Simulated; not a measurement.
These are results of DFT PBE, scalar-relativistic, plane waves, PAW, not measurements. The screen uses 420 eV, coarse Γ-centred meshes (up to 0.6 Å⁻¹ on the start cell), Gaussian smearing of 0.2 eV, tolerances of 0.08 eV/Å and 0.8 GPa and 16 steps at most, with the symmetry of each start kept. No spin polarisation. Energies are free energies per atom, good to about 0.1 eV/atom between metallic cells, end volumes are rough, and groups of ends are read at 0.1 Å.

Two unrelaxed guesses for Ba3Mg2:

A.

Space group P4mm (No. 99). a = 4.552 Å, b = 4.552 Å, c = 7.859 Å, α = 90.00°, β = 90.00°, γ = 90.00°
| atom | site | symmetry | x | y | z |
| --- | --- | --- | --- | --- | --- |
| Ba | 1b | 4mm | 0.5000 | 0.5000 | 0.9055 |
| Ba | 1b | 4mm | 0.5000 | 0.5000 | 0.3393 |
| Ba | 1a | 4mm | 0.0000 | 0.0000 | 0.3399 |
| Mg | 2c | 2mm. | 0.5000 | 0.0000 | 0.2312 |

B.

Space group P-3m1 (No. 164). a = 6.256 Å, b = 6.256 Å, c = 5.273 Å, α = 90.00°, β = 90.00°, γ = 120.00°
```
atom  site  symmetry       x       y       z
  Ba    3f     .2/m. 0.5000  0.0000  0.5000
  Mg    2d       3m. 0.3333  0.6667  0.9366
```

Task: Which is lower as given, and which after relaxing?

Result: As given, B is lower by 1.68 eV/atom. Relaxed, A is lower by 0.18 eV/atom, so the order turns round. A goes from P4mm at 32.6 Å³/atom to P4mm at 48.7 Å³/atom and gains 2.71 eV/atom. B goes from P-3m1 at 35.7 Å³/atom to P6/mmm at 72.6 Å³/atom and gains 0.85 eV/atom. The closest pair in A goes from Ba–Mg at 2.43 Å to Ba–Mg at 3.54 Å. The closest pair in B goes from Ba–Mg at 2.93 Å to Ba–Mg at 3.70 Å. At the end: counting all near atoms (those within 1.25 times the shortest distance at each site; a plus sign parts nearer from farther groups; a slash parts the counts of unlike sites), A has Ba 4+5/9/4+8, Mg 8 and B has Ba 4+4, Mg 6. The lowest end among all the guesses of this search lies 0.18 eV/atom under the better of the two.

Of two of the runs behind this (PBE cell relaxation; inputs of 5 atoms), the shorter took 57 s of wall time and the longer 90 s, on one thread of Arm Neoverse V1. Launch command: `dft run input.yaml --threads 1 --pin off --max-ram 2560MiB --backend cpu --events-out ev --progress --plain --runs-dir out`. The hosts were shared with other jobs. The program was a development build.
